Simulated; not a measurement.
These are results of an electronic-structure code, DFT PBE, scalar-relativistic, plane waves, PAW, not measurements. Settings: cutoff 420 eV, Γ-centred meshes spaced at most about 0.3 Å⁻¹, and about 0.25 Å⁻¹ or finer for metals (2π included), Gaussian smearing. Cells run with spin keep no moment; the others have no spin polarisation.

These are static total energies at zero pressure.

Question: Order these relaxed structures of Ag3SnSe by energy, lowest first, with the energy over the lowest of them.
A. Space group Pm-3m (No. 221), cubic, a = 5.220 Å. Ag has 2 Sn at 2.61 Å, 4 Se at 3.69 Å and 8 Ag at 3.69 Å; Sn has 6 Ag at 2.61 Å; around Se lie 12 Ag at 3.69 Å.
B. Space group P6/mmm (No. 191), hexagonal, a = 5.604 Å, c = 5.771 Å. Around Ag lie 4 Ag at 2.80 Å and 2 Se at 2.80 Å; Sn has 2 Se at 2.89 Å and 12 Ag at 4.02 Å; Se has 6 Ag at 2.80 Å and 2 Sn at 2.89 Å.
C. Space group Pm-3m (No. 221), cubic, a = 5.077 Å. Around Ag lie 2 Se at 2.54 Å, 4 Sn at 3.59 Å and 8 Ag at 3.59 Å; Sn is surrounded by 12 Ag at 3.59 Å; Se has 6 Ag at 2.54 Å.

Answer: C (0 meV/atom), B (79 meV/atom), A (337 meV/atom). Forms: C antiperovskite type, Pm-3m; B P6/mmm; A antiperovskite type, Pm-3m. Counting Ag or Sn atoms around Se (for each partner element, those within 1.25 times its shortest distance or 1.15 times the sum of covalent radii, where it is the nearest in units of that sum or under 1.3; the shortest distance is added where it exceeds 1.18 times the sum of covalent radii): C has Se 6; B has Se 8; A has Se 12 from 3.7 Å. All come from invented guesses. The lowest form computed isn't among them: it has space group P4mm (No. 99), 23.0 Å³/atom and lies 299 meV/atom below the best shown. Even the lowest of the cells shown lies +0.38 eV/atom against the elements.

A magnetic state wasn't ruled out in cells without spin, among them Pm-3m at 26.2 Å³/atom, P6/mmm. Cells relaxed within their symmetry can be saddle points. Some structure types and database cells were kept out of the candidates from the start, so a known form may be missing.
